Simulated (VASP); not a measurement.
# GaP in VASP 6.6.1, single-point calculation

INCAR

```
ISMEAR = -1
NBANDS = 16
GGA = PE
SIGMA = 0.1
LCHARG = .FALSE.
NSW = 0
EDIFF = 1E-5
ISIF = 2
LASPH = .TRUE.
IBRION = -1
NELM = 120
LWAVE = .FALSE.
LREAL = .FALSE.
ENCUT = 350
PREC = Accurate
```

KPOINTS

```
KPOINTS created by Atomic Simulation Environment
0
Gamma
6 6 6
0 0 0
```

POSCAR

```
Ga P
 1.0000000000000000
     3.1897000000000002    0.0512000000000000   -0.0008000000000000
     0.0512000000000000    3.1185000000000000   -0.0512000000000000
    -0.0008000000000000   -0.0512000000000000    3.2568000000000001
 Ga  P
   1   1
Cartesian
  3.1521272800000002  0.0934049200000000  0.0519043200000000
  1.7218456500000001  1.6023309100000001  1.7218388800000002
```

The recommended PBE PAW datasets give the neutral cell 18 valence electrons.

Command

```
mpirun -np 1 vasp_std
```

Predict the outcome of this run.

It converged. Results: gap between bands v and c on the k mesh -3.55 eV (bands overlap: a metal); least direct gap on the k mesh 0.05 eV; pressure 3.1 GPa; largest force 0.17 eV/Å. Band v is the last that the valence electrons fill when counted band by band, and c is the next.

OSZICAR

```
N       E                     dE             d eps       ncg     rms          rms(c)
DAV:   1     0.629655326152E+02    0.62966E+02   -0.72791E+03  3744   0.142E+03
DAV:   2    -0.376141543624E+01   -0.66727E+02   -0.63587E+02  4152   0.254E+02
DAV:   3    -0.769550694245E+01   -0.39341E+01   -0.39067E+01  4520   0.518E+01
DAV:   4    -0.774071464944E+01   -0.45208E-01   -0.45198E-01  4408   0.575E+00
DAV:   5    -0.774153142829E+01   -0.81678E-03   -0.81676E-03  4616   0.720E-01    0.350E+00
DAV:   6    -0.764741167723E+01    0.94120E-01   -0.13159E-01  5064   0.752E+00    0.207E+00
DAV:   7    -0.763654201020E+01    0.10870E-01   -0.21126E-02  5448   0.118E+00    0.764E-01
DAV:   8    -0.763481222398E+01    0.17298E-02   -0.31822E-03  4384   0.642E-01    0.545E-02
DAV:   9    -0.763479514471E+01    0.17079E-04   -0.25972E-04  5632   0.260E-01    0.434E-02
DAV:  10    -0.763479700970E+01   -0.18650E-05   -0.10875E-05  3216   0.422E-02
   1 F= -.76347970E+01 E0= -.76163734E+01  d E =-.368473E-01
```

On sound settings PBE gives a gap of -3.56 eV on its mesh and a pressure of 3.0 GPa for the intended cell.

Timing: the VASP run behind this (2 atoms in its input) took 9 s on one MPI rank of Intel Xeon 6975P-C. The host was shared with other jobs, which can slow a run.
